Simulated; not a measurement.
KF as a honeycomb monolayer was relaxed with 5 functionals, cell and atoms free, the symmetry of the start kept (meshes: PBE 12×12×1, r2SCAN 6×6×1, PBEsol 6×6×1, LDA 6×6×1, HSE06 6×6×1). Spin-unpolarised throughout. Whether this structure exists isn't addressed.

The r2SCAN result:
```yaml
crystal:
  lattice:
    - [4.28100, 0.00000, 0.00000]
    - [-2.14050, 3.70746, 0.00000]
    - [0.00000, 0.00000, 24.60000]
  atoms:
    - { symbol: K, position: [0.33333, 0.66667, 0.33333] }
    - { symbol: F, position: [0.66667, 0.33333, 0.33333] }
```
The sheet repeats along a and b alone.

The sheet's in-plane cell has a = 4.281 Å, b = 4.281 Å (γ = 120.0°), and its outermost atoms lie 0.00 Å apart along the normal. K has 3 F at 2.47 Å; F has 3 K at 2.47 Å.

Task: What lattice does PBE give?

Result: a = 4.318 Å; the area differs by +1.7 % from r2SCAN's. Around K lie 3 F at 2.49 Å; around F lie 3 K at 2.49 Å.

Task: What lattice does LDA give?

Result: a = 4.162 Å; the area differs by -5.5 % from r2SCAN's. K is surrounded by 3 F at 2.40 Å; F is surrounded by 3 K at 2.40 Å.

Task: Held at the r2SCAN cell, what mean stress do LDA and PBE find, and does its sign point to their own minimum?

Result: Yes. LDA -0.86 N/m, and its relaxed area is -5.5 % from r2SCAN's; PBE +0.26 N/m, and its relaxed area is +1.7 % from r2SCAN's. Compression counts positive, so a positive stress asks for a larger cell.

Run times: 7 timed runs behind this (inputs of 2 atoms) took 5.3 to 59 s of wall time each (median 10 s), on 2 threads of AMD EPYC 7R13 (Zen 3), plus one NVIDIA H100 GPU for 5 of the runs. For example: LDA single point, 5.3 s on 2 threads; HSE06 relaxation, 59 s on one NVIDIA H100 GPU, with 2 threads. Each time covers all that its run computed. The hosts were shared, and the program was a development build.
